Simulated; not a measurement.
An input (plane waves, PAW) for AlB2-type GdB2 that has something wrong with it:

```yaml
crystal:
  lattice:
    - [3.297655957537, 2.88675870478e-11, 0.0]
    - [-1.648827978793, 2.855853832154, 0.0]
    - [0.0, 0.0, 3.943311115]
  atoms:
    - { symbol: Gd, position: [0.0, 0.0, 0.0], spin: 7.0, spin_axis: [0.0, 0.0, 1.0] }
    - { symbol: B, position: [0.3333333333333, 0.6666666666667, 0.5] }
    - { symbol: B, position: [0.6666666666667, 0.3333333333333, 0.5] }
basis:
  ecutwfc: 420
  ecutrho_ratio: 4
kpoints:
  mp_grid: { grid: [12, 12, 8] }
hamiltonian:
  xc: pbe
scf:
  occupations: { method: gaussian, width: 0.05 }
  mixing: { algorithm: anderson, beta: 1.5, ndim: 1, preconditioner: none }
  max_iter: 80
output:
  forces: true
  stress: true
magnetization:
  noncollinear: true
  spin_orbit: true
```

Launched as:
```sh
dft run input.yaml --threads 4 --pin off --max-ram 8192MiB --backend cpu --events-out ev --progress --plain --runs-dir out
```

**Question.** What is wrong with it?

**Answer.** Mixing far too strong. Against the sound input: scf.mixing: {"algorithm": "anderson", "beta": 1.5, "ndim": 1, "preconditioner": "none"} (the cap on iterations is only a precaution).

What the program printed:

```
Error: invalid value for `scf.mixing.beta`: must be finite and in (0, 1]; got 1.5
```

The input was refused before any iteration. Cost: 0.03 s on 4 threads of Arm Neoverse V1 (shared host), peak memory 0.032 GiB. The run before the change (PBE with spin–orbit coupling, 420 eV, 12×12×8 mesh) gave:

```tsv
run	P (GPa)	gap on the mesh (eV)	cell moment (μB)	largest force component (eV/Å)
sound	0.0	metal	7.13	0.000
```

The two runs also differ in their start: the sound one had the moments 7.33, 0.00, 0.00 μB typed, and went on from the state of an earlier run.

The compound is reported in the structure type of the start.

Of that run: Without a U the 4f levels of Gd lie too near the Fermi level, so their share of the states there, and what hangs on it, is overstated. No antiparallel order was tried.
